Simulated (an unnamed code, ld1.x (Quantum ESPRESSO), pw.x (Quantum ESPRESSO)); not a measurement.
From atom to crystal: PAW potential for La (Z = 57)

```json
{
 "Element": "lanthanum (La)",
 "Generator": "ld1.x (Quantum ESPRESSO) 7.5",
 "Type": "PAW",
 "Functional": "LDA (PW92)",
 "Relativity": "scalar-relativistic",
 "Frozen core": "[Kr] 4d10",
 "Valence charge": "11",
 "Reference configuration": "4f0 5s2 5p6 5d1 6s2 6p0",
 "Partial waves": "5s (bound): rcut 2.65, rcutus 3.05 bohr; 6s (bound): rcut 2.65, rcutus 3.05 bohr; 5p (bound): rcut 2.90, rcutus 3.15 bohr; 6p (bound, empty): rcut 2.90, rcutus 3.15 bohr; 5d (bound): rcut 3.10, rcutus 3.40 bohr; 5d channel at 1.5 Ry: rcut 3.10, rcutus 3.40 bohr; 4f (bound, empty): rcut 1.30, rcutus 1.45 bohr; 4f channel at 1.1 Ry: rcut 1.30, rcutus 1.45 bohr",
 "Local potential": "all-electron potential smoothed inside 1.25 bohr (lloc = -1)",
 "Core correction": "a·sin(br)/r model core, default radius (core density twice the valence density)",
 "Augmentation charge": "BESSEL, radius 1.15 bohr"
}
```

Atomic tests: configuration tests: 2 of 9 tests not solved or not reliable; lowest eigenvalue of the overlap operator: -0.68 (p channel); it is negative, so in a basis up to 400 Ry S is not positive definite.

Crystal test: fcc La in pw.x 7.5, no spin, 11³ k-points, Fermi–Dirac smearing 0.01 Ry, cutoffs 40/620 Ry. The lattice is a test structure that the element need not adopt, and mesh and smearing are coarse.

pw.x input:

```
&control
  calculation='scf', prefix='x', pseudo_dir='./', outdir='./tmp', tstress=.true., disk_io='none'
/
&system
  ibrav=0, nat=1, ntyp=1, ecutwfc=40, ecutrho=620, nbnd=13,
  occupations='smearing', smearing='fd', degauss=0.01
/
&electrons
  conv_thr=1e-09, mixing_beta=0.4, electron_maxstep=70
/
ATOMIC_SPECIES
La 1.0 La.UPF
CELL_PARAMETERS angstrom
  0.00000000 2.51855527 2.51855527
  2.51855527 0.00000000 2.51855527
  2.51855527 2.51855527 0.00000000
ATOMIC_POSITIONS crystal
La 0.0000 0.0000 0.0000
K_POINTS automatic
11 11 11 0 0 0
```

```bash
pw.x < La.scf.in > La.scf.out
```

Task: How does the run end?

Result: Failed (cdiaghg: S matrix not positive definite). The atomic test gives a lowest overlap eigenvalue of -0.68 in the p channel. The ghost test of this file was not conclusive. Its overlap operator is not positive definite. Atomic configuration tests: 2 of 9 tests not solved or not reliable. The log shows:

```
Message from routine setup:
     using ibrav=0 with symmetry is DISCOURAGED, use correct ibrav instead
     lattice parameter (alat)  =       6.7308  a.u.
     unit-cell volume          =     215.6160 (a.u.)^3
     number of electrons       =        11.00
     number of Kohn-Sham states=           13
     kinetic-energy cutoff     =      40.0000  Ry
     charge density cutoff     =     620.0000  Ry
     scf convergence threshold =      1.0E-09
     Exchange-correlation= SLA  PW   NOGX NOGC
     number of k points=    56  Fermi-Dirac smearing, width (Ry)=  0.0100
     iteration #  1     ecut=    40.00 Ry     beta= 0.40
     Error in routine cdiaghg (48):
     S matrix not positive definite
```
